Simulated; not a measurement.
# Polymorphs of TiRuC4N4

Computed with DFT PBE, scalar-relativistic, plane waves, PAW. Settings: cutoff 420 eV, Γ-centred meshes spaced at most about 0.3 Å⁻¹, and about 0.25 Å⁻¹ or finer for metals (2π included), Gaussian smearing. Spin is collinear in cells that carry moments; the others ran without spin or lost their moments.

The zero of energy is the elements' standard structures at the same level (N₂ as a molecule); no fitted shifts are applied.

All energies are static (0 K, no zero-point motion). Larger cells and other orderings weren't all tried, so the list isn't exhaustive. Kohn–Sham gaps at this level usually fall short of measured ones. The reference form of C is held partly by dispersion forces, which this level lacks. The magnetic state reached may not be the lowest.

Invented guesses were relaxed alike, and ends that match in structure, energy and magnetic state were merged. ΔE counts from the first row. Coordination counts N atoms around C, Ru and Ti (those within 1.25 times the shortest such distance or 1.15 times the sum of covalent radii, 1.27 where that leaves under three; the shortest distance is added where it exceeds 1.18 times the sum of covalent radii). The ends were matched against large subsets of the Crystallography Open Database and the Materials Project, so a missing match doesn't prove that a structure is unreported.

```csv
#,reached from,type and space group,atoms,Å³/atom,coordination,ΔE (meV/atom),gap on mesh (eV),moments,in databases
1,"a relaxed cell, shaken at random and relaxed again",Cmm2 (No. 35),10,13.6,"Ti 4, Ru 2, C 1",0,0.22,none,no match
2,stacked square cyanide-bridged sheets,P4/mmm (No. 123),10,17.1,"Ti 4, Ru 4 from 3.2 Å, C 1",151,0.00,none,no match
3,two interpenetrating cyanide-bridged diamond nets,P-43m (No. 215),10,19.9,"Ti 4, Ru 4 from 3.1 Å, C 1",195,0.00,"parallel, 0.5 μB",no match
```

The lowest: Space group Cmm2 (No. 35), orthorhombic, a = 6.046 Å, b = 10.416 Å, c = 4.327 Å. Ti is surrounded by 4 N at 1.97–2.04 Å, 2 C at 2.44 Å and 2 Ru at 3.04 Å; Ru has 4 C at 1.92–2.01 Å, 2 N at 2.40 Å, 2 Ti at 3.04 Å and 4 N at 3.06–3.19 Å; C on its first site has 1 N at 1.18 Å and 1 Ru at 2.01 Å; C on its second site has 1 N at 1.22 Å, 1 Ru at 1.92 Å and 1 Ti at 2.44 Å; N on its first site has 1 C at 1.18 Å and 1 Ti at 2.04 Å; 1 more site not described. Its energy over the elements is +0.016 eV/atom. The formation energy is too near zero to say whether this cell lies below the elements. An observed structure of this formula, if there is one, may be missing.

```cif
data_structure
_symmetry_space_group_name_H-M 'Cmm2'
_symmetry_Int_Tables_number 35
_cell_length_a 6.0460
_cell_length_b 10.4159
_cell_length_c 4.3275
_cell_angle_alpha 90.000
_cell_angle_beta 90.000
_cell_angle_gamma 90.000
_cell_volume 272.52
loop_
_atom_site_label
_atom_site_type_symbol
_atom_site_symmetry_multiplicity
_atom_site_Wyckoff_symbol
_atom_site_fract_x
_atom_site_fract_y
_atom_site_fract_z
_atom_site_occupancy
Ti1 Ti 2 a 0.00000 0.00000 0.30296 1
Ru1 Ru 2 b 0.50000 0.00000 0.22238 1
C1 C 4 e 0.50000 0.19303 0.23089 1
C2 C 4 d 0.71833 0.00000 0.89923 1
N1 N 4 e 0.50000 0.30592 0.23175 1
N2 N 4 d 0.77226 0.00000 0.62723 1
```

The second: Space group P4/mmm (No. 123), tetragonal, a = 7.295 Å, c = 3.214 Å. Around Ti lie 4 N at 2.00 Å; Ru has 4 C at 1.98 Å; around C lie 1 N at 1.19 Å and 1 Ru at 1.98 Å; around N lie 1 C at 1.19 Å and 1 Ti at 2.00 Å. The shortest distance is 1.18 Å (C–N) in the first and 1.19 Å (C–N) in the second. Shaken at random and relaxed again, row 3 falls into row 1, 195 meV/atom lower, so it is a saddle point or a shallow minimum. Cells without such a test can be saddle points. Some candidate types were left out of the draw beforehand, so a known form may be missing.
